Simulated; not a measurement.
The elements of this relaxed trial crystal are hidden behind letters.

```
lattice vectors (Å)
  -1.6779    1.6779   10.1717
   1.6779   -1.6779   10.1717
   1.6779    1.6779  -10.1717
fractional positions
X 0.2717 0.2717 0.0000
X 0.7283 0.7283 0.0000
Z 0.8776 0.8776 0.0000
Z 0.1224 0.1224 0.0000
Z 0.5000 0.5000 0.0000
```

Computed with DFT PBE, scalar-relativistic, plane waves, PAW. The final run on the 5-atom cell used 420 eV, a Γ-centred 12×12×12 mesh, 0.10 eV smearing and no spin polarisation.

```
Space group                                 : I4/mmm (No. 139)
Conventional cell                           : a = 3.356 Å, c = 20.343 Å
Volume per atom                             : 22.91 Å³
Density                                     : 5.98 g/cm³
Formation energy                            : +0.26 eV/atom
Gap on the 12×12×12 mesh of the 5-atom cell : 0 eV (a metal)
```

Energies are uncorrected and count from the elements' standard states at the same level.

Question: X is a p-block element of period 3 and Z is a p-block element of period 5. Which elements are they?

Answer: X = Si, Z = Sn, so the formula is Si2Sn3. Density times volume gives a mean mass of 5.98 × 22.91/1.6605 = 82.5 u per atom, and this set has 82.5 u. Among the elements that the hints allow, noble gases aside, only these give it. Si has 4 Si at 2.53 Å and 5 Sn at 3.04–3.20 Å; Sn on a site of symmetry 4mm is surrounded by 5 Si at 3.04–3.20 Å and 8 Sn at 3.36–3.44 Å; Sn on a site of symmetry 4/mmm has 12 Sn at 3.36–3.44 Å.

Symmetry constrained the relaxation, so the result can be a saddle point. Another cell of Si2Sn3 relaxed alike, in P6_3/mmc, lies 55 meV/atom lower, so this cell isn't the stable form at this level.

Wall times, where recorded: PBE single point (5 atoms), 5.1 s; PBE cell relaxation (3 runs, 5 to 10 atoms), 50 s to 5.9 min each. They ran on one thread of AMD EPYC 9R45 (Zen 5). Launch command: `dft run input.yaml --threads 1 --pin off --max-ram 2560MiB --backend cpu --events-out ev --progress --plain --runs-dir out`. This isn't a like-for-like benchmark. The hosts were shared, so the times are rough. The program was a development build.
